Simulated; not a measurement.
**Sb, before and after**

The guess for Sb was made by a generator: 4-, 6-connected net of one element (Fmmm, No. 69). Lengths were set from tabulated atomic sizes, so they are only a guess.

start.cif

```cif
data_structure
_symmetry_space_group_name_H-M 'Fmmm'
_symmetry_Int_Tables_number 69
_cell_length_a 5.5034
_cell_length_b 5.6422
_cell_length_c 9.6332
_cell_angle_alpha 90.000
_cell_angle_beta 90.000
_cell_angle_gamma 90.000
_cell_volume 299.12
loop_
_atom_site_label
_atom_site_type_symbol
_atom_site_symmetry_multiplicity
_atom_site_Wyckoff_symbol
_atom_site_fract_x
_atom_site_fract_y
_atom_site_fract_z
_atom_site_occupancy
Sb1 Sb 4 b 0.50000 0.00000 0.00000 1
Sb2 Sb 8 d 0.25000 0.00000 0.25000 1
```

Method: DFT PBE, scalar-relativistic, plane waves, PAW. Cutoff 420 eV, Gaussian smearing, Γ-centred meshes. Cell and atoms relax first on a coarse mesh and then on a finer one. In between, the cell is made exact in the group found at 0.06 Å. In metals the finer mesh still leaves noise of several meV/atom or more. The steps can't lower the symmetry of their start. No spin polarisation.

end.cif

```cif
data_structure
_symmetry_space_group_name_H-M 'Fmmm'
_symmetry_Int_Tables_number 69
_cell_length_a 6.1323
_cell_length_b 6.1718
_cell_length_c 10.6578
_cell_angle_alpha 90.000
_cell_angle_beta 90.000
_cell_angle_gamma 90.000
_cell_volume 403.37
loop_
_atom_site_label
_atom_site_type_symbol
_atom_site_symmetry_multiplicity
_atom_site_Wyckoff_symbol
_atom_site_fract_x
_atom_site_fract_y
_atom_site_fract_z
_atom_site_occupancy
Sb1 Sb 4 b 0.50000 0.00000 0.00000 1
Sb2 Sb 8 d 0.75000 0.00000 0.25000 1
```

The symmetry stays Fmmm (No. 69). The volume per atom grows by 34.9 %, from 24.9 to 33.6 Å³. The shortest distance goes from 2.75 Å (Sb–Sb) to 3.07 Å (Sb–Sb). The energy falls by about 0.55 eV/atom (the start's value is from the coarse mesh). The end is written in a standard setting, so origin, axes and order of atoms can differ from the start's.

- Volume per atom: 33.61 Å³
- Density: 6.01 g/cm³
- Energy over the standard state: +0.37 eV/atom
- Gap on the 12×12×12 mesh of the 3-atom cell: 0 eV (a metal)

Energies count from the standard state of Sb at the same level. So it is a metastable form at best.

The last run used Gaussian smearing of 0.10 eV. Spin–orbit coupling, which can matter for Sb, is left out. Symmetry constrained the relaxation, so the result can be a saddle point. In all, the 3 runs took 7.9 min on 1 thread of Intel(R) Xeon(R) Processor @ 2.50GHz (Skylake/Cascade Lake), with other jobs on the host. Another cell of Sb relaxed alike, in Pmmm, lies 243 meV/atom lower, so this cell isn't the stable form at this level.
